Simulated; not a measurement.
Magnetic orders of a CaRu2O5 cell

These are results of DFT PBE, scalar-relativistic, plane waves, PAW, not measurements. All cells share a 420 eV cutoff and Γ-centred k meshes spaced about 0.3 Å⁻¹ or finer (0.25 for metals, 2π included). Collinear spin where magnetic atoms keep a moment.

The cell below was relaxed from parallel moments. Cell and atoms were then relaxed again from each of the other starts listed; signs follow the order of the atoms, and wave vectors are in units of this cell's reciprocal vectors.

```yaml
crystal:
  lattice:
    - [4.10574, 0.00000, 0.00000]
    - [0.00000, 4.10574, 0.00000]
    - [0.00000, 0.00000, 6.43094]
  atoms:
    - { symbol: Ca, position: [0.50000, 0.50000, 0.50000] }
    - { symbol: Ru, position: [0.50000, 0.00000, 0.00000] }
    - { symbol: Ru, position: [0.00000, 0.50000, 0.00000] }
    - { symbol: O, position: [0.50000, 0.50000, 0.00000] }
    - { symbol: O, position: [0.00000, 0.50000, 0.72219] }
    - { symbol: O, position: [0.50000, 0.00000, 0.27781] }
    - { symbol: O, position: [0.00000, 0.50000, 0.27781] }
    - { symbol: O, position: [0.50000, 0.00000, 0.72219] }
```

A. parallel moments
B. opposed moments in the cell: · ↑ ↓ · · · · ·
C. no spin polarisation

Question: Rank the orders by energy.

Answer: A and B end in one state (ferromagnetic moments up to 0.4 μB), which is level with C within the noise.

```tsv
start	ends with	ΔE (meV/atom)	largest site moment (μB)	net moment (μB/atom)	V (Å³/atom)	gap on mesh (eV)	group
B	ferromagnetic	0	0.36	0.20	13.55	0.00	P4/mmm
A	ferromagnetic	0	0.36	0.20	13.55	0.00	P4/mmm
C	no moments	2	0.00	0.00	13.41	0.00	P4/mmm
```

Only these collinear orders were computed.

For metals, differences of a few meV/atom aren't resolved.

Cost: 3 of the runs behind this (PBE cell relaxation; inputs of 8 atoms) took 72 s to 3.6 min of wall time each, on one thread of Intel Xeon Platinum 8488C (Sapphire Rapids). Launch command: `dft run input.yaml --threads 1 --pin off --max-ram 2560MiB --backend cpu --events-out ev --progress --plain --runs-dir out`. The hosts were shared, and the program was a development build.
